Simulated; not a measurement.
AlP in the zincblende structure, relaxed with r2SCAN in a plane-wave code. The symmetry is F-43m (No. 216, cubic); conventional cell a = 5.479 Å, 20.55 Å³ an atom. Around Al lie 4 P at 2.37 Å; around P lie 4 Al at 2.37 Å.

The axes x, y and z are those of this cell:
```
Al P
1.0
     0.00000    2.73926    2.73926
     2.73926    0.00000    2.73926
     2.73926    2.73926    0.00000
Al P
1 1
Cartesian
  0.0000 0.0000 0.0000
  1.3696 1.3696 1.3696
```

Unstrained: PBE gives an indirect gap of 1.602 eV, from Γ to X; the least direct gap is 3.221 eV at Γ. The r2SCAN gap is indirect, 1.927 eV (Γ to X), below the direct gap of 3.908 eV at Γ. The HSE06 gap is indirect, 2.285 eV (Γ to X), below the direct gap of 4.157 eV at Γ. Meshes: PBE 8×8×8, r2SCAN 8×8×8, HSE06 6×6×6. Strains are changes of length per length, and xy shears are angles. After each strain the atoms were relaxed again with r2SCAN within the symmetry that the strain leaves, so tilts or polar shifts that break it weren't tested; points keep the names that they have in the unstrained zone. Spin-unpolarised throughout; all numbers are computed.

Q: Apply biaxial +3.35 % in x and y, z held. How far does the gap move, against the unstrained cell?

A: PBE: the gap goes from 1.602 to 1.524 eV (-0.078 eV); with r2SCAN the top three valence levels at Γ, degenerate before, become 1+2 from the top over 152 meV. r2SCAN: the gap goes from 1.927 to 1.826 eV (-0.101 eV). HSE06: the gap goes from 2.285 to 2.192 eV (-0.093 eV). The r2SCAN energy rises by 27.5 meV an atom.

Q: Estimate what xy shear, engineering strain (angle) -1.13 % does to the gap.

A: PBE: the gap goes from 1.602 to 1.548 eV (-0.054 eV); with r2SCAN the top three valence levels at Γ, degenerate before, become 1+1+1 from the top over 96 meV. r2SCAN: the gap goes from 1.927 to 1.870 eV (-0.057 eV). HSE06: the gap goes from 2.285 to 2.230 eV (-0.055 eV). The r2SCAN energy rises by 0.5 meV an atom.

Q: For epitaxial -0.31 % in the plane normal to [111], how far does the free direction move, and what happens to the gap?

A: The normal strain at zero normal stress is +0.15 %, 0.50 of the in-plane strain with the sign turned. PBE: the gap goes from 1.602 to 1.579 eV (-0.023 eV); with r2SCAN the top three valence levels at Γ, degenerate before, become 2+1 from the top over 40 meV. r2SCAN: the gap goes from 1.927 to 1.904 eV (-0.023 eV). HSE06: the gap goes from 2.285 to 2.262 eV (-0.023 eV).

The meshes of the hybrids are coarse, so their gaps aren't converged to the digits shown.

The splittings at Γ are without spin-orbit coupling, which regroups them where it is of like size or larger.

Wall-clock times with 2 atoms in the input: PBE single point (4 runs), 0.7 to 2.5 s each on 2 to 4 threads; r2SCAN single point (4 runs), 1.4 to 4.9 s each on 2 to 4 threads; HSE06 single point (4 runs), 13 to 47 s each on 2 to 4 threads, plus one NVIDIA H100 GPU for one of the runs. They ran on 2 to 4 threads of AMD EPYC 7R13 (Zen 3) or Arm Neoverse N1, plus one NVIDIA H100 GPU for one of the runs. Launch command of the longest: `dft run input.yaml --threads 4 --pin off --max-ram 3686MiB --backend cpu --events-out ev --progress --plain --runs-dir out`. Each time covers all that its run computed. The hosts were shared, and the program was a development build.
